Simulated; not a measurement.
This guess for Sn3GeO4 is about to be relaxed.

```cif
data_structure
_symmetry_space_group_name_H-M 'P4mm'
_symmetry_Int_Tables_number 99
_cell_length_a 3.7991
_cell_length_b 3.7991
_cell_length_c 9.6828
_cell_angle_alpha 90.000
_cell_angle_beta 90.000
_cell_angle_gamma 90.000
_cell_volume 139.75
loop_
_atom_site_label
_atom_site_type_symbol
_atom_site_symmetry_multiplicity
_atom_site_Wyckoff_symbol
_atom_site_fract_x
_atom_site_fract_y
_atom_site_fract_z
_atom_site_occupancy
Sn1 Sn 1 b 0.50000 0.50000 0.11845 1
Sn2 Sn 1 b 0.50000 0.50000 0.61845 1
Sn3 Sn 1 a 0.00000 0.00000 0.88155 1
Ge1 Ge 1 a 0.00000 0.00000 0.38155 1
O1 O 2 c 0.00000 0.50000 0.00000 1
O2 O 2 c 0.00000 0.50000 0.50000 1
```

Theory: DFT PBE, scalar-relativistic, plane waves, PAW. Cutoff 420 eV, Gaussian smearing, Γ-centred meshes. Cell and atoms relax first on a coarse mesh and then on a converged one. In between, the cell is made exact in the group found at 0.06 Å. The steps can't lower the symmetry of their start. No spin polarisation.

A guess keeps its type if space group and coordination stay and the shape of the cell changes little (axis ratios within about 15 %, angles within 6°); the volume may change.

Problem. Does this structure survive the relaxation?

Solution. It keeps its type. The symmetry stays P4mm (No. 99). The volume per atom grows by 2.8 %, from 17.5 to 18.0 Å³. The shortest distance goes from 2.22 Å (Ge–O and Sn–O) to 2.14 Å (Ge–O). The ratio c/a of the conventional cell changes by a factor of 1.02. Counting neighbours within 15 % of an atom's shortest distance, the start has Ge 4, O 4, Sn 4 and the end Ge 4, O 4, Sn 4.

The zero of energy is the elements' standard structures at the same level (O₂ as a molecule); no fitted shifts are applied. The references include grey tin.

Problem. At what energy does it end?

Solution. −1.197 eV/atom.

The last run used an 8×8×4 mesh (in the run's order of axes) for its 8-atom cell and Gaussian smearing of 0.02 eV. Weakly bound directions are ill-defined at this level, which has no dispersion term. A later test with randomly moved atoms ended 3 meV/atom lower on a coarse mesh, in P1 at a loose tolerance, which is no clear verdict on its stability. Another cell of Sn3GeO4 relaxed alike, in Cm, lies 15 meV/atom lower, so this cell isn't the stable form at this level.

Wall-clock times with 8 atoms in the input, where recorded: PBE single point, 6.6 s; PBE cell relaxation (3 runs), 53 s to 9.8 min each. They ran on one thread of Arm Neoverse V2. Launch command: `dft run input.yaml --threads 1 --pin off --max-ram 2560MiB --backend cpu --events-out ev --progress --plain --runs-dir out`. Each time covers all that its run computed. The hosts were shared, and the program was a development build.
